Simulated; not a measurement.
# Structure search for AlB₃As₄

All numbers below come from DFT PBE, scalar-relativistic, plane waves, PAW. All cells share a 420 eV cutoff and Γ-centred k meshes spaced at most about 0.3 Å⁻¹ (2π included). No spin polarisation.

The zero of energy is the elements' standard structures at the same level; no fitted shifts are applied.

Temperature and zero-point effects are left out. The comparison covers the computed candidates alone. Kohn–Sham gaps at this level usually fall short of measured ones. The reference form of As is held partly by dispersion forces, which this level lacks.

Invented guesses were relaxed alike, and ends that match in structure were merged. ΔE counts from the first row. Coordination counts As atoms around Al and B (those within 1.25 times the shortest such distance or 1.15 times the sum of covalent radii). The ends were matched against large subsets of the Crystallography Open Database and the Materials Project, so a missing match doesn't prove that a structure is unreported.

```tsv
#	reached from	type and space group	atoms	Å³/atom	coordination	ΔE (meV/atom)	gap on mesh (eV)	in databases
1	Al and B ordered on zinc blende sites	P-4m2 (No. 115)	8	16.1	Al 4, B 4	0	0.60	no match
2	Al and B ordered on zinc blende sites	Pmm2 (No. 25)	8	16.1	Al 4, B 4	8	0.49	no match
3	Al and B ordered on zinc blende sites	I-42m (No. 121)	8	16.1	Al 4, B 4	14	0.87	no match
4	Al and B ordered on zinc blende sites	P-43m (No. 215)	8	16.3	Al 4, B 4	66	0.84	no match
```

The lowest: Space group P-4m2 (No. 115), tetragonal, a = 3.529 Å, c = 10.312 Å. Al has 4 As at 2.40 Å; around B on a site of symmetry 2mm lie 4 As at 2.12 Å; B on a site of symmetry -4m2 has 4 As at 2.12 Å; As on its first site has 4 B at 2.12 Å; around As on its second site lie 2 B at 2.12 Å and 2 Al at 2.40 Å. Its energy over the elements is +0.003 eV/atom. The formation energy is too near zero to say whether this cell lies below the elements. An observed structure of this formula, if there is one, may be missing.

```
CELL_PARAMETERS angstrom
3.52943 0.00000 0.00000
0.00000 3.52943 0.00000
0.00000 0.00000 10.31182
ATOMIC_POSITIONS crystal
Al 0.00000 0.00000 0.00000
B 0.50000 0.50000 0.27086
B 0.00000 0.00000 0.50000
B 0.50000 0.50000 0.72914
As 0.50000 0.00000 0.38545
As 0.00000 0.50000 0.61455
As 0.50000 0.00000 0.84259
As 0.00000 0.50000 0.15741
```

The second: Space group Pmm2 (No. 25), orthorhombic, a = 3.532 Å, b = 7.170 Å, c = 5.082 Å. Al is surrounded by 4 As at 2.37–2.41 Å; around B on a site of symmetry m lie 4 As at 2.13–2.15 Å; B on a site of symmetry mm2 is surrounded by 4 As at 2.08–2.14 Å; As on a site of symmetry mm2 has 2 B at 2.14 Å and 2 Al at 2.37 Å; 2 more sites not described. Counting As atoms around Al and B, the first and the second both have Al 4, B 4. Cells relaxed within their symmetry can be saddle points. Some structure types and database cells were kept out of the candidates from the start, so a known form may be missing.
